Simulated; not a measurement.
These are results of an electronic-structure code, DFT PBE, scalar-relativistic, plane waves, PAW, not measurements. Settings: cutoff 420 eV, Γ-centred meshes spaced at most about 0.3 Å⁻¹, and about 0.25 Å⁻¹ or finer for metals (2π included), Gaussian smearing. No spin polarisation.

All energies are static (0 K, no zero-point motion).

Compare these two cells of Mg3Te, each relaxed at this level.

A.

```
CELL_PARAMETERS angstrom
4.75742 0.00000 0.00000
0.00000 4.75742 0.00000
0.00000 0.00000 4.33985
ATOMIC_POSITIONS crystal
Mg 0.00000 0.50000 0.50000
Mg 0.50000 0.00000 0.50000
Mg 0.50000 0.50000 0.00000
Te 0.00000 0.00000 0.00000
```

B.

```
CELL_PARAMETERS angstrom
4.61816 0.00000 0.00000
0.00000 4.61816 0.00000
0.00000 0.00000 4.61816
ATOMIC_POSITIONS crystal
Mg 0.00000 0.50000 0.50000
Mg 0.50000 0.00000 0.50000
Mg 0.50000 0.50000 0.00000
Te 0.00000 0.00000 0.00000
```

Question: Which is lower in energy, and by how much?

Answer: They are level within the accuracy (under 1 meV/atom apart). A has Mg and Te ordered on fcc sites, space group P4/mmm (No. 123), 24.6 Å³/atom and no gap on its mesh; B has the Cu3Au (L1_2) type, space group Pm-3m (No. 221), 24.6 Å³/atom and no gap. In A, around Mg on a site of symmetry mmm lie 4 Te at 3.22 Å and 8 Mg at 3.22–3.36 Å; Mg on a site of symmetry 4/mmm is surrounded by 8 Mg at 3.22 Å and 4 Te at 3.36 Å; around Te lie 12 Mg at 3.22–3.36 Å. In B, around Mg lie 4 Te at 3.27 Å and 8 Mg at 3.27 Å; around Te lie 12 Mg at 3.27 Å. Both come from invented guesses.

For metals, differences of a few meV/atom aren't resolved. These runs have no spin–orbit coupling, which can matter for Te. Cells relaxed within their symmetry can be saddle points.
